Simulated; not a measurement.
ThRu2 (MgCu2-type structure)

Level of theory: DFT, PBE, scalar-relativistic, no spin polarisation; plane waves to 420 eV with PAW datasets, 8×8×8 k-mesh, Gaussian smearing of 0.05 eV. The datasets are the program's generated set soft_2.

```xyz
6
Lattice="0.0000 3.8344 3.8344 3.8344 0.0000 3.8344 3.8344 3.8344 0.0000" Properties=species:S:1:pos:R:3 pbc="T T T"
Th    5.7516    5.7516    5.7516
Th    3.8344    3.8344    3.8344
Ru    0.9586    0.9586    0.9586
Ru    0.9586    2.8758    2.8758
Ru    2.8758    0.9586    2.8758
Ru    2.8758    2.8758    0.9586
```

The start was a prototype's sites filled with these elements; the Crystallography Open Database holds the compound in this structure.

The run above is the reference. The same cell was run again with other input settings; several of them aren't fit for production, so the rows show the settings' effect and aren't properties of the material.

| keys changed | outcome | ΔE (meV/atom) | P (GPa) | gap on the mesh (eV) | cell moment (μB) | largest force component (eV/Å) | SCF iterations | rough core-seconds | new warnings |
| --- | --- | --- | --- | --- | --- | --- | --- | --- | --- |
| none (reference) | converged | 0.0 | 0.0 | metal | – | 0.000 | – | – | – |
| scf.eigensolver.kind: "davidson"; basis.precision: "f64"; hamiltonian.pseudopotentials: {"kind": "nc"} | converged | – | 0.5 | metal | – | 0.000 | 11 | 18 | cutoff below recommended |
| crystal.symmetry: {"detect": false}; scf.n_extra_bands: 4; scf.occupations.width: 0.05 → 0.2 | converged | -1.8 | 0.1 | metal | – | 0.000 | 6 | 140 | – |
| hamiltonian.xc: "pbe" → "r2scan"; scf.lower_state_search: "off"; hamiltonian.pseudopotentials: {"kind": "paw", "source": "jth"} | refused | – | – | – | – | – | 0 | 0.1 | – |
| hamiltonian.hubbard: {"sites": [{"species": "Ru", "l": "d", "u_eff": 6.0}], "double_counting": "fll"}; scf.mixing.preconditioner: "resta"; basis.ecutwfc: 420 → "25.7 Ry" | converged | – | 0.3 | metal | – | 0.000 | 17 | 22 | cutoff below recommended; filled band counts differ across k points |
| basis.xc_grid: 1; scf.lower_state_search: "standard"; scf.occupations.width: 0.05 → null; scf.occupations.method: "gaussian" → "tetrahedron_uncorrected" | converged | 1.8 | 0.0 | metal | – | 0.000 | 6 | 8 | band table not solved further |
| scf.lower_state_search: "off" | converged | 0.0 | 0.0 | metal | – | 0.000 | 6 | 7 | – |
| scf.mixing.algorithm: "broyden"; scf.mixing.beta: 0.1; scf.lower_state_search: "standard" | converged | 0.0 | 0.0 | metal | – | 0.000 | 9 | 12 | – |

ΔE is the energy with the smearing extrapolated to zero. It is left out where the change alters the Hamiltonian or the spin treatment. The varied runs start from atomic densities (corrected by the program's trained start where that serves), with the default search for lower states unless a row changes it.

Task: What happens with these changes: hamiltonian.hubbard: {"sites": [{"species": "Ru", "l": "d", "u_eff": 5.0}], "double_counting": "amf"}?

Result: outcome converged, P (GPa) 0.8, gap on the mesh (eV) metal, largest force component (eV/Å) 0.000, SCF iterations 12, rough core-seconds 22, new warnings filled band counts differ across k points.

Task: What happens with these changes: scf.occupations.width: 0.05 → null; scf.occupations.method: "gaussian" → "tetrahedron_uncorrected"?

Result: outcome converged, ΔE (meV/atom) 1.8, P (GPa) 0.0, gap on the mesh (eV) metal, largest force component (eV/Å) 0.000, SCF iterations 6, rough core-seconds 9, new warnings band table not solved further.

Other pseudopotential files need their own cutoff; where it is too low, pressure and moments show the cutoff and not the files.

Of the reference: Scalar-relativistic only: spin–orbit splittings of the heavy atoms' levels are missing.

Hardware for the timed runs behind this: 4 threads of Arm Neoverse V2. The hosts were shared, and the program was a development build.
